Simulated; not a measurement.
MgTlCl3: relaxed-ion elastic tensor

Theory: DFT PBE, scalar-relativistic, plane waves, PAW. Plane waves to 420 eV; Γ-centred k mesh 6×6×6; fixed occupations. No spin polarisation.

Equilibrium structure at this level:
```xyz
5
Lattice="5.0354 0.0000 0.0000 0.0000 5.0354 0.0000 0.0000 0.0000 5.0354" Properties=species:S:1:pos:R:3 pbc="T T T"
Mg    2.5177    2.5177    2.5177
Tl    0.0000    0.0000    0.0000
Cl    0.0000    2.5177    2.5177
Cl    2.5177    2.5177    0.0000
Cl    2.5177    0.0000    2.5177
```

It was reached by relaxing an invented guess, and it needn't be the stable form of this composition. Spin–orbit coupling is left out, which matters for heavy elements.

Question: Give the relaxed-ion elastic constants (GPa, Voigt order xx yy zz yz xz xy, on the Cartesian axes of the cell above).

Answer:
C11 = 56.9, C12 = 20.9, C13 = 20.9, C22 = 56.9, C23 = 20.9, C33 = 56.9, C44 = 17.6, C55 = 17.6, C66 = 17.6 GPa; the others vanish.

Question: Is the crystal stable against homogeneous strain?

Answer: Yes: the least eigenvalue of the tensor is 17.6 GPa.

Question: And the moduli of a polycrystal (Hill averages)?

Answer: B = 33 GPa, G = 18 GPa, E = 45 GPa, ν = 0.27.

Time and hardware: the PBE elastic-constant run behind this (5 atoms in its input) needed 26 s (wall time) on one thread of Intel Xeon 6975P-C (Granite Rapids), with a peak memory of 0.5 GiB. Command: `dft run input.yaml --threads 1 --pin off --max-ram 2048MiB --backend cpu --events-out ev --progress --plain --runs-dir out`. The host was shared, and the program was a development build.
